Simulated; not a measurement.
Structure types of CdTe compared at 21 GPa

Structure types of CdTe are relaxed in primitive cells with their symmetry kept at 21 GPa, on PAW files; LAPW relaxes the small cells further and takes the PAW cell for the others (marked *). The enthalpy is E + pV at zero temperature, without zero-point motion. Only the types listed were tried, and differences under about 5 meV/atom are mesh noise. The real phase may be another.

Computed with an electronic-structure code; functional PBE, scalar-relativistic. Settings: Fermi–Dirac smearing of 0.05 eV, no spin polarisation. Methods: LAPW: all electrons, basis error target 0.5 meV/atom; PAW: frozen-core files, cutoff 420 eV.

k meshes: rocksalt 12×12×12, CsCl 12×12×12, zincblende 12×12×12, wurtzite 9×9×5, NiAs 10×10×6.

Spin–orbit coupling is left out, which matters for the heavy atoms.

Which type is lowest in enthalpy, and by how much?

rocksalt, 56 meV/atom below NiAs. The whole table:

| start type | ends as | a, b, c (Å) | V (Å³/atom) | H − H(lowest), LAPW (meV/atom) | same, PAW |
| --- | --- | --- | --- | --- | --- |
| rocksalt | rocksalt, Fm-3m | 5.641, 5.641, 5.641 | 22.44 | 0.0 | 0.0 |
| CsCl | CsCl, Pm-3m | 3.483, 3.483, 3.483 | 21.12 | 168.1 | 168.3 |
| zincblende | zincblende, F-43m | 5.998, 5.998, 5.998 | 26.97 | 549.9 | 549.0 |
| wurtzite* | wurtzite, P6_3mc | 4.141, 4.141, 7.228 | 26.84 | 550.7 | 549.8 |
| NiAs* | NiAs, P6_3/mmc | 3.927, 3.927, 6.776 | 22.62 | 55.7 | 55.8 |

Split the lead of rocksalt over NiAs into energy and pV.

For NiAs less rocksalt: ΔE = +31.7 meV/atom, and p·ΔV = 21 GPa × +0.1830 Å³ × 6.242 meV/(GPa·Å³) = +24.0 meV/atom, together 55.7 meV/atom. rocksalt wins on both counts.

Timing: 10 timed runs behind this (inputs of 2 to 4 atoms) took 10 s to 1.8 min of wall time each (median 54 s), on one thread of Intel Xeon Platinum 8488C (Sapphire Rapids). Launch command: `dft run input.yaml --threads 1 --pin off --max-ram 3584MiB --backend cpu --events-out ev --progress --plain --runs-dir out`. The hosts were shared, so the times are rough. The program was a development build.
